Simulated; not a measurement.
# SnTe: the cell at several levels of theory

One table from this session's results is given with a row withheld; the runs are named, their logs left out.

The runs shown are made with an electronic-structure code. PAW datasets, plane waves, zero pressure. These are computed values for a spin-unpolarised cell that may be hypothetical; none is a measurement.

## The structure to begin with

In-plane lattice: a = 5.055 Å, b = 4.213 Å, γ = 90.0°; thickness between the outer nuclei 2.81 Å. Near Sn stand 3 Te at 2.63–2.93 Å; near Te stand 3 Sn at 2.63–2.93 Å.

Coordinates:

```
CELL_PARAMETERS angstrom
5.05514 0.00000 0.00000
0.00000 4.21262 0.00000
0.00000 0.00000 19.00000
ATOMIC_POSITIONS crystal
Sn 0.10000 0.00000 0.57391
Te 0.50000 0.50000 0.56208
Sn 0.60000 0.50000 0.42609
Te 0.00000 0.00000 0.43792
```
Two periodic directions, a and b.

The first run:

input.yaml reads:

```yaml
crystal:
  lattice:
    - [5.05514142, 0.0, 0.0]
    - [0.0, 4.21261785, 0.0]
    - [0.0, 0.0, 19.0]
  atoms:
    - { symbol: Sn, position: [0.1, 0.0, 0.5739055763] }
    - { symbol: Te, position: [0.5, 0.5, 0.5620806841] }
    - { symbol: Sn, position: [0.6, 0.5, 0.4260944237] }
    - { symbol: Te, position: [0.0, 0.0, 0.4379193159] }
  periodic: [true, true, false]
kpoints:
  mp_grid: { grid: [4, 6, 1] }
hamiltonian:
  xc: pbe
scf:
  occupations: { method: fermi_dirac, width: 0.02 }
relax:
  f_tol: 0.005
  cell: {}
output:
  write_density: true
  write_potential: true
  elf: true
  volumetric_format: npy
```

Steps of the session up to this table: PBE: cell and atoms; r2SCAN: cell and atoms; Relaxation with PBEsol; Relaxing with LDA; Relaxation with HSE06.

One of the session's tables, all rows but one given; the rest of the session is left out.

| level | a (Å) | area (Å²/atom) |
| --- | --- | --- |
| PBE | 4.561 | 5.197 |
| r2SCAN | 4.725 | 5.308 |
| PBEsol | 4.472 | 4.997 |
| LDA | 4.431 | 4.906 |
| HSE06 | ? | ? |

**Question.** Estimate the row for HSE06.

**Answer.** a (Å): 4.653; area (Å²/atom): 5.243. In the column «a (Å)» it lies between PBE (4.561) and r2SCAN (4.725).

From the start to the first minimum the area moved by -2.4 %. LDA gives the smallest cell and r2SCAN the largest; they differ by 8.2 % in area, a mean of 4.0 % in length. LDA's area lies 5.6 % below PBE's. The meshes differ: PBE 4×6×1, r2SCAN 6×6×1, PBEsol 6×6×1, LDA 6×6×1, HSE06 4×4×1.

To keep in mind: Warnings in the runs' records: band table not solved further, slab cell height set.

Wall time of the runs with 4 atoms in the input: LDA relaxation, 18 s; PBEsol relaxation, 19 s; PBE relaxation, 37 s; r2SCAN relaxation, 54 s; HSE06 relaxation, 3.1 min. They ran on one NVIDIA H100 GPU, with 2 threads of AMD EPYC 7R13 (Zen 3). Each time covers all that its run computed. The hosts were shared, and the program was a development build.
